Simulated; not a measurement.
## Cl started on an O site in wurtzite ZnO, 96 atoms, charge +2

All numbers come from an electronic-structure code (PAW, plane waves, no spin–orbit coupling) at the single k point (¼, ¼, ¼) without its symmetry partners. The atoms were relaxed with PBEsol in a fixed cell; other functionals are single points on those atoms unless said otherwise. The valence top and gap of the host come from its small cell on a dense mesh, with the band extrema sought between the mesh points, lined up by the mean potential, PBEsol gap 0.70 eV, r²SCAN gap 1.24 eV. The charge correction uses an assumed dielectric constant of 8.3.

Cell: a = 9.690 Å, b = 11.189 Å, c = 10.429 Å, α = 90.00°, β = 90.00°, γ = 90.00°.

Nearest atoms after relaxation, from the placed atom (for vacancies from the middle of the vacant sites): Zn at 2.35 Å, Zn at 2.35 Å, Zn at 2.36 Å, Zn at 2.39 Å, O at 3.25 Å, O at 3.25 Å, O at 3.25 Å, Zn at 3.26 Å.

Chemical potentials μ are those of reference phases of the elements at zero temperature by the same functional (the usual solids, diamond for C, grey Sn, and the molecules H2, N2, O2, F2, Cl2, Br2 and S8).

| functional | E(defect) − E(host) − Σ nμ + q·E_VBM (eV) | monopole (eV) | alignment (eV) | formation energy at E_F = VBM (eV) | moment (μB) | wall time, shared host |
| --- | --- | --- | --- | --- | --- | --- |
| PBEsol | 0.22 | 0.94 | -0.18 | 0.98 | 0.6 | 54 s on NVIDIA H100 (relaxation) |

Question: Estimate the formation energy and moment that r²SCAN gives on these atoms.

Answer: 0.88 eV at E_F = VBM (0.11 eV before the monopole term 0.94 eV and the alignment -0.17 eV), moment 0.9 μB.

r²SCAN one-electron levels near the gap (the ten most localised at most), from the host's valence top, not corrected for the charge's images:

```
level (eV)  spin  filling  atoms sharing it  element of the atom with most weight
     -0.28    up     1.00              67.7                                spread
     -0.28  down     1.00              71.8                                spread
     -0.27  down     1.00              70.2                                spread
     -0.24    up     1.00              73.1                                spread
     -0.22  down     1.00              74.3                                spread
     -0.22    up     1.00              75.8                                spread
     -0.20  down     1.00              74.2                                spread
     -0.18    up     1.00              75.4                                spread
      0.00    up     1.00              77.5                                spread
      0.01  down     1.00              76.7                                spread
```

The charge may sit partly in a band of the host, at the cell's one k point and not at the band edge; then the formation energy is too high and the charge correction doesn't apply as it stands.

PBEsol tends to spread a hole over several anions where a hybrid would trap it on one, and single points on PBEsol atoms lack that distortion.

All elements are taken at their own reference at once; growth conditions shift these energies, within the limits that competing phases set.

One k point and a cell of this size can leave errors of several tenths of an eV in such numbers.
